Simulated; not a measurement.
This guess for BeH2 is about to be relaxed.

```
Be H
1.0
     7.07962    0.00000    0.00000
    -3.53981    6.13113    0.00000
     0.00000    0.00000    4.03859
Be H
6 12
Direct
  0.88326 0.44163 0.25000
  0.44163 0.88326 0.75000
  0.44163 0.55837 0.75000
  0.11674 0.55837 0.75000
  0.55837 0.44163 0.25000
  0.55837 0.11674 0.25000
  0.00000 0.53448 0.00000
  0.00000 0.53448 0.50000
  0.77534 0.48353 0.25000
  0.70819 0.22466 0.25000
  0.48353 0.77534 0.75000
  0.22466 0.70819 0.75000
  0.53448 0.00000 0.50000
  0.53448 0.00000 0.00000
  0.29181 0.51647 0.75000
  0.46552 0.46552 0.50000
  0.46552 0.46552 0.00000
  0.51647 0.29181 0.25000
```

Theory: DFT PBE, scalar-relativistic, plane waves, PAW. Cutoff 420 eV, Gaussian smearing, Γ-centred meshes. Cell and atoms relax first on a coarse mesh and then on a converged one. In between, the cell is made exact in the group found at 0.06 Å. The steps can't lower the symmetry of their start. No spin polarisation.

A guess keeps its type if space group and coordination stay and the shape of the cell changes little (axis ratios within about 15 %, angles within 6°); the volume may change.

Q: Does this structure survive the relaxation?

A: It doesn't keep its type. The symmetry stays P-62c (No. 190). The volume per atom grows by 4.6 %, from 9.7 to 10.2 Å³. The shortest distance goes from 0.95 Å (Be–H) to 1.42 Å (Be–H). The ratio c/a of the conventional cell changes by a factor of 1.14. Counting neighbours within 15 % of an atom's shortest distance, the start has Be 1, H 1/2 and the end Be 4, H 2. In detail, at the end around Be lie 4 H at 1.42–1.43 Å; around H on a site of symmetry 2 lie 2 Be at 1.42 Å; around H on a site of symmetry m lie 2 Be at 1.42–1.43 Å.

```xyz
18
Lattice="6.8807 0.0000 0.0000 -3.4404 5.9589 0.0000 0.0000 0.0000 4.4708" Properties=species:S:1:pos:R:3 pbc="T T T"
Be    4.8392    2.1197    1.1177
Be   -0.5839    5.2507    3.3531
Be    1.3988    3.8392    3.3531
Be   -0.8149    2.8279    3.3531
Be    2.6254    3.1310    1.1177
Be    2.8565    0.7082    1.1177
H    -1.1669    2.0210    0.0000
H    -1.1669    2.0210    2.2354
H     4.0486    3.2974    1.1177
H     4.2717    0.8040    1.1177
H     0.8313    5.1549    3.3531
H    -1.4395    4.1014    3.3531
H     2.3337    0.0000    2.2354
H     2.3337    0.0000    0.0000
H     0.6082    2.6615    3.3531
H     2.2735    3.9378    2.2354
H     2.2735    3.9378    0.0000
H     2.0008    1.8575    1.1177
```

The zero of energy is the elements' standard structures at the same level (H₂ as a molecule); no fitted shifts are applied.

Q: At what energy does it end?

A: −0.049 eV/atom. A negative formation energy is needed for stability but isn't enough: competing phases decide.

The last run used a 6×6×6 mesh for its 18-atom cell and Gaussian smearing of 0.02 eV. With hydrogen, zero-point motion can shift formation energies by some tens of meV/atom. A later test with randomly moved atoms led to a structure 15 meV/atom lower, so this end is a saddle point or a shallow minimum.

In counts of neighbours, a slash parts the counts of unlike sites.

Wall time of the runs with 18 atoms in the input, where recorded: PBE single point, 3.1 s; PBE cell relaxation (2 runs), 31 to 51 s each. They ran on one thread of Arm Neoverse V2. Launch command: `dft run input.yaml --threads 1 --pin off --max-ram 2560MiB --backend cpu --events-out ev --progress --plain --runs-dir out`. The times give a sense of scale, and aren't a controlled comparison. The hosts were shared with other jobs. The program was a development build.
